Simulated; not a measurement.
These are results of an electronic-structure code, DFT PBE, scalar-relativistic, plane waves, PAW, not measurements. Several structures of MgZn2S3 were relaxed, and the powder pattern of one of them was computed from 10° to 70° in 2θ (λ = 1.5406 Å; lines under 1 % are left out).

Cu Kα1 powder pattern (kinematic, no thermal factors).
2θ (°) (relative intensity): 18.49 (4), 26.32 (6), 27.89 (31), 27.95 (100), 32.36 (12), 37.48 (2), 38.72 (3), 46.38 (41), 46.46 (41), 47.47 (3), 50.41 (2), 54.99 (15), 55.06 (26), 55.09 (14), 57.75 (2), 61.16 (2), 67.75 (12)

**Question.** Which structure gives it?
A. Space group P3m1 (No. 156), trigonal, a = 3.906 Å, c = 9.590 Å. Around Mg lie 4 S at 2.42–2.47 Å; around Zn on its first site lie 4 S at 2.36–2.38 Å; S on its first site has 1 Zn at 2.36 Å and 3 Mg at 2.42 Å; 3 more sites not described.
B. Space group P31m (No. 157), trigonal, a = 6.776 Å, c = 6.382 Å. Around Mg lie 4 S at 2.44–2.47 Å; Zn on a site of symmetry m is surrounded by 4 S at 2.36–2.38 Å; around S on a site of symmetry 3m lie 4 Zn at 2.38 Å; 3 more sites not described.
C. Space group P-3m1 (No. 164), trigonal, a = 3.643 Å, c = 8.903 Å. Mg is surrounded by 6 S at 2.60 Å; around Zn lie 6 S at 2.55–2.57 Å; around S on a site of symmetry 3m lie 3 Zn at 2.55 Å and 3 Mg at 2.60 Å; 1 more site not described.

**Answer.** A. Its strongest line, at 2θ = 27.95°, has d = λ/(2 sin θ) = 3.190 Å and is the (1 0 1) reflection of the conventional P3m1 cell with a = 3.906 Å, c = 9.590 Å. The others have their strongest lines at 26.3° (B); 34.8° (C).

The cells needn't be stable.
